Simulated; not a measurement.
**Structures of AlAs3: which is lowest?**

Plane-wave DFT with scalar-relativistic PAW potentials, cutoff 420 eV, Γ-centred meshes chosen by cell and gap, Gaussian smearing with energies taken to zero width. Every cell was relaxed (cell and atoms) in a run of its own, within the symmetry of its start. Functional: PBE.

Relaxed structures (starts from databases or built by putting these elements on another compound's sites):
A. R-3c, 8 atoms in the computed cell, a = 5.251 Å, c = 21.950 Å; sites (symmetry × multiplicity) Al -3. × 6, As .2 × 18; start: built
B. P6_3/mmc, 8 atoms in the computed cell, a = 4.057 Å, c = 13.219 Å; sites (symmetry × multiplicity) Al -6m2 × 2, As -6m2 × 2 + 3m. × 4; start: built
C. P6_3/mmc, 8 atoms in the computed cell, a = 5.954 Å, c = 5.020 Å; sites (symmetry × multiplicity) Al -6m2 × 2, As mm2 × 6; start: built
D. Pm-3n, 8 atoms in the computed cell, a = 5.323 Å; sites (symmetry × multiplicity) Al m-3. × 2, As -4m.2 × 6; start: built

Q: Rank them by energy. Could pressure change the order?

A:
```tsv
structure	group	E − E(lowest) (meV/atom)	V (Å³/atom)	gap on mesh (eV)
B	P6_3/mmc	0.0	23.56	0.00
A	R-3c	89	21.84	0.00
C	P6_3/mmc	229	19.26	0.00
D	Pm-3n	320	18.85	0.00
```

B is lowest, 89 meV/atom under A. A is denser by 1.72 Å³/atom, so pressure favours it: ΔE/ΔV, with ΔE in eV and 1 eV/Å³ = 160.2 GPa, gives about 8 GPa for equal enthalpy if both cells were rigid, a rough figure since the two compress differently. Without a dispersion term the weakly bound lowest cell is too large, so ΔV and this pressure are artefacts in part: a slight pressure closes the gap between layers first. Other structures may lie lower than all of these, and vibrations aren't counted.

Timing: 4 timed runs behind this (PBE cell relaxation; inputs of 8 atoms) took 16 s to 3.7 min of wall time each, on one thread of Intel Xeon 6975P-C (Granite Rapids). Launch command: `dft run input.yaml --threads 1 --pin off --max-ram 2560MiB --backend cpu --events-out ev --progress --plain --runs-dir out`. The hosts were shared, so the times are rough. The program was a development build.
